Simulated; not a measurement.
An ordered 6-atom cell of Al₂GaSb₃ on the zincblende lattice (P3m1): a relaxation of cell and atoms in a plane-wave code (r2SCAN). The starting cell comes from a relaxation with PBE.

```yaml
crystal:
  lattice:
    - [4.4012537412, 0.0, 0.0]
    - [-2.2006268706, 3.8115975483, 0.0]
    - [0.0, 0.0, 10.7553019182]
  atoms:
    - { symbol: Al, position: [0.0, 0.0, -1.99468e-05] }
    - { symbol: Al, position: [0.6666666667, 0.3333333333, 0.6660579691] }
    - { symbol: Ga, position: [0.3333333333, 0.6666666667, 0.3334641411] }
    - { symbol: Sb, position: [0.6666666667, 0.3333333333, 0.9168295321] }
    - { symbol: Sb, position: [0.3333333333, 0.6666666667, 0.5834157586] }
    - { symbol: Sb, position: [0.0, 0.0, 0.2502525459] }
kpoints:
  mp_grid: { grid: [6, 6, 2] }
hamiltonian:
  xc: r2scan
scf:
  occupations: { method: fermi_dirac, width: 0.02 }
relax:
  f_tol: 0.005
  cell: {}
```

The trajectory has 5 recorded frames, each with positions in Å and forces in eV/Å. Some frames, the last among them, repeat a geometry solved again on a basis re-selected at its cell; pressure is positive in compression.

Step 1: energy 0.0 meV/atom from step 1, largest force component 0.054 eV/Å, pressure -1.41 GPa
```xyz
6
Lattice="4.4013 0.0000 0.0000 -2.2006 3.8116 0.0000 0.0000 0.0000 10.7553" Properties=species:S:1:pos:R:3:forces:R:3 pbc="T T T"
Al    0.0000    0.0000   -0.0002    0.0000    0.0000    0.0038
Al    2.2006    1.2705    7.1637    0.0000    0.0000   -0.0101
Ga    0.0000    2.5411    3.5865    0.0000    0.0000    0.0124
Sb    2.2006    1.2705    9.8608    0.0000    0.0000   -0.0023
Sb    0.0000    2.5411    6.2748    0.0000    0.0000   -0.0543
Sb    0.0000    0.0000    2.6915    0.0000    0.0000    0.0506
```

Question: Estimate where the relaxation ends.

Answer:
Step 2: energy -1.2 meV/atom from step 1, largest force component 0.100 eV/Å, pressure +1.26 GPa
```xyz
6
Lattice="4.3289 0.0000 0.0000 -2.1645 3.7490 0.0000 0.0000 0.0000 10.5852" Properties=species:S:1:pos:R:3:forces:R:3 pbc="T T T"
Al    0.0000    0.0000    0.0125    0.0000    0.0000   -0.0254
Al    2.1645    1.2497    7.0401    0.0000    0.0000    0.0197
Ga    0.0000    2.4993    3.5288    0.0000    0.0000    0.0049
Sb    2.1645    1.2497    9.7015    0.0000    0.0000    0.0171
Sb    0.0000    2.4993    6.1571    0.0000    0.0000    0.0834
Sb    0.0000    0.0000    2.6694    0.0000    0.0000   -0.0997
```

Step 3: energy -3.8 meV/atom from step 1, largest force component 0.026 eV/Å, pressure -0.04 GPa
```xyz
6
Lattice="4.3616 0.0000 0.0000 -2.1808 3.7773 0.0000 0.0000 0.0000 10.6657" Properties=species:S:1:pos:R:3:forces:R:3 pbc="T T T"
Al    0.0000    0.0000    0.0015    0.0000    0.0000    0.0122
Al    2.1808    1.2591    7.1021    0.0000    0.0000   -0.0074
Ga    0.0000    2.5182    3.5586    0.0000    0.0000   -0.0121
Sb    2.1808    1.2591    9.7781    0.0000    0.0000   -0.0073
Sb    0.0000    2.5182    6.2171    0.0000    0.0000   -0.0117
Sb    0.0000    0.0000    2.6733    0.0000    0.0000    0.0262
```

Step 4: energy -3.8 meV/atom from step 1, largest force component 0.002 eV/Å, pressure 0.00 GPa
```xyz
6
Lattice="4.3609 0.0000 0.0000 -2.1805 3.7767 0.0000 0.0000 0.0000 10.6609" Properties=species:S:1:pos:R:3:forces:R:3 pbc="T T T"
Al    0.0000    0.0000    0.0040    0.0000    0.0000    0.0007
Al    2.1805    1.2589    7.0966    0.0000    0.0000    0.0019
Ga    0.0000    2.5178    3.5559    0.0000    0.0000   -0.0010
Sb    2.1805    1.2589    9.7731    0.0000    0.0000   -0.0008
Sb    0.0000    2.5178    6.2122    0.0000    0.0000   -0.0005
Sb    0.0000    0.0000    2.6757    0.0000    0.0000   -0.0003
```

Step 5: energy -3.7 meV/atom from step 1, largest force component 0.002 eV/Å, pressure 0.00 GPa
```xyz
6
Lattice="4.3609 0.0000 0.0000 -2.1805 3.7767 0.0000 0.0000 0.0000 10.6609" Properties=species:S:1:pos:R:3:forces:R:3 pbc="T T T"
Al    0.0000    0.0000    0.0040    0.0000    0.0000    0.0007
Al    2.1805    1.2589    7.0966    0.0000    0.0000    0.0019
Ga    0.0000    2.5178    3.5559    0.0000    0.0000   -0.0009
Sb    2.1805    1.2589    9.7731    0.0000    0.0000   -0.0007
Sb    0.0000    2.5178    6.2122    0.0000    0.0000   -0.0005
Sb    0.0000    0.0000    2.6757    0.0000    0.0000   -0.0004
```

In 4 steps the volume changed by -2.7 %; between the first SCF and the last, each on a basis chosen for its cell, the energy fell by 3.7 meV an atom. At the end: the symmetry is P3m1 (No. 156, trigonal); a = 4.361 Å, c = 10.661 Å in the conventional setting, 29.26 Å³ an atom. Around Al lie 4 Sb at 2.67 Å; around Al lie 4 Sb at 2.67–2.68 Å; around Ga lie 4 Sb at 2.66–2.67 Å; around Sb lie 4 Al at 2.67–2.68 Å; around Sb lie 1 Ga at 2.66 Å and 3 Al at 2.67 Å; around Sb lie 3 Ga at 2.67 Å and 1 Al at 2.67 Å.

Run as `dft run input.yaml --threads 4 --pin off --max-ram 6451MiB --backend cpu --events-out ev --progress --plain --runs-dir out`. Wall time 8.5 s on 4 threads of AMD EPYC 9R45 96-Core Processor (Zen 5), with other jobs on the host; peak host memory 0.95 GiB.

These are computed values for a spin-unpolarised cell that may be hypothetical; none is a measurement.
